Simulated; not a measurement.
**Structures of ScTa$_{3}$: which is lowest?**

Plane-wave DFT with scalar-relativistic PAW potentials, cutoff 420 eV, Γ-centred meshes chosen by cell and gap, Gaussian smearing with energies taken to zero width. Every cell was relaxed (cell and atoms) in a run of its own, within the symmetry of its start. Functional: PBE.

Relaxed structures (starts from databases or built by putting these elements on another compound's sites):
A. I4/mmm, 4 atoms in the computed cell, a = 4.118 Å, c = 9.120 Å; sites (symmetry × multiplicity) Sc 4/mmm × 2, Ta -4m2 × 4 + 4/mmm × 2; start: built
B. Fm-3m, 4 atoms in the computed cell, a = 6.732 Å; sites (symmetry × multiplicity) Sc m-3m × 4, Ta -43m × 8 + m-3m × 4; start: built
C. P4/mmm, 4 atoms in the computed cell, a = 4.771 Å, c = 3.342 Å; sites (symmetry × multiplicity) Sc 4/mmm × 1, Ta 4/mmm × 1 + mmm. × 2; start: built

Q: Rank them by energy. Could pressure change the order?

A:
```csv
structure,group,E − E(lowest) (meV/atom),V (Å³/atom),gap on mesh (eV)
B,Fm-3m,0.0,19.07,0.00
C,P4/mmm,19.6,19.02,0.00
A,I4/mmm,76,19.34,0.00
```

B is lowest, 20 meV/atom under C. The two lowest differ in volume by under 3 %, too little for a first-order estimate of what pressure does to that pair (other pairs aren't weighed here); with rigid cells even 3 % in favour of the higher one would need about 5 GPa. Other structures may lie lower than all of these, and vibrations aren't counted.

Spin-orbit coupling is left out, which matters for the bands of heavy elements.

Run times: 3 timed runs behind this (PBE cell relaxation; inputs of 4 atoms) needed 40 s to 4.7 min of wall time each, on one thread of Arm Neoverse V1. Launch command: `dft run input.yaml --threads 1 --pin off --max-ram 2560MiB --backend cpu --events-out ev --progress --plain --runs-dir out`. The hosts were shared, so the times are rough. The program was a development build.
